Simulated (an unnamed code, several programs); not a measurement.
ZnSe (NiAs type), relaxed with r2SCAN in the unnamed code (plane waves, PAW): it is hexagonal, P6_3/mmc (No. 194); conventional cell a = 3.780 Å, c = 6.132 Å, 18.97 Å³ an atom. Zn is surrounded by 6 Se at 2.67 Å; Se is surrounded by 6 Zn at 2.67 Å. The cell was then scaled with its shape and fractional coordinates held, which makes it stiffer than a relaxed compression. The calculation is spin-unpolarised, and the structure need not be a phase that has been made.

```
V (Å³/atom)  E (meV/atom)
     17.828         19.03
     18.966          0.00
     19.535          4.20
     20.104         15.71
```

(1) Pass a cubic E = c₀ + c₁u + c₂u² + c₃u³, with u = V − 19.108 Å³, through these points.

(2) Where is the minimum, and what bulk modulus follows?

(3) Predict the energy and the pressure at the withheld volume, 18.397 Å³.

## Answers

(1) c₀ = 0.29, c₁ = +3.886, c₂ = 12.883, c₃ = -1.2440 (meV and Å³).

(2) dE/du = 0 at u = -0.148, so V₀ = 18.96 Å³. B = V₀ d²E/dV² = 18.96 × (2c₂ + 6c₃u) = 18.96 × 26.868 = 509 meV/Å³, and 1 meV/Å³ is 0.16022 GPa: 82 GPa. A third-order Birch-Murnaghan fit to all five points gives 18.96 Å³ and 81 GPa.

(3) With u = -0.711: E ≈ 4.49 meV and P = −dE/dV ≈ +2.61 GPa. The run gives 4.42 meV and, from its stress, +2.60 GPa.

Time and hardware: 5 of the runs behind this (r2SCAN single point; inputs of 4 atoms) took 2.8 to 2.9 s of wall time each (median 2.9 s), on 2 threads of Intel Xeon Platinum 8375C (Ice Lake). Launch command: `dft run input.yaml --threads 2 --pin off --max-ram 2764MiB --backend cpu --events-out ev --progress --plain --runs-dir out`. The hosts were shared with other jobs. The unnamed code was a development build.
